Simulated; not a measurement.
The elements of this relaxed trial crystal are hidden behind letters.

```
lattice vectors (Å)
   5.8815    0.0000    0.0000
   0.0000    5.8815    0.0000
   0.0000    0.0000    4.4619
fractional positions
X 0.5000 0.5000 0.5000
Z 0.0000 0.0000 0.0000
Q 0.5000 0.0000 0.0000
Q 0.0000 0.5000 0.0000
```

Theory: DFT PBE, scalar-relativistic, plane waves, PAW. Settings of the last relaxation (4-atom cell): 420 eV, 8×8×10 k points, Gaussian smearing of 0.10 eV, no spin polarisation.

```
Space group                               : P4/mmm (No. 123)
Conventional cell                         : a = 5.882 Å, c = 4.462 Å
Volume per atom                           : 38.59 Å³
Density                                   : 4.80 g/cm³
Energy over the elements                  : −1.00 eV/atom
Gap on the 8×8×10 mesh of the 4-atom cell : 0 eV (a metal)
```

Energies are uncorrected and count from the elements' standard states at the same level.

Question: X is an s-block element of period 5, Z is a d-block element of period 6 and Q is a p-block element of period 4. Which elements are they?

Answer: X = Rb, Z = Hg, Q = Br, so the formula is RbHgBr2. Density times volume gives a mean mass of 4.80 × 38.59/1.6605 = 111.6 u per atom, and this set has 111.5 u. Around Rb lie 8 Br at 3.69 Å; around Hg lie 4 Br at 2.94 Å; Br has 2 Hg at 2.94 Å and 4 Rb at 3.69 Å. Other sets within the hints have nearly the same mass, so mass alone doesn't settle it; this one was computed.

Spin–orbit coupling, which can matter for Hg, is left out. An odd number of electrons in the primitive cell allows no gap without spin; a larger cell or a magnetic state could open one. A structure relaxed within its symmetry needn't be a true minimum.

Wall times with 4 atoms in the input, where recorded: PBE single point, 4 s; PBE cell relaxation (2 runs), 26 to 82 s each. They ran on one thread of Arm Neoverse V1. Launch command: `dft run input.yaml --threads 1 --pin off --max-ram 2048MiB --backend cpu --events-out ev --progress --plain --runs-dir out`. Each time covers all that its run computed. The hosts were shared with other jobs. The program was a development build.
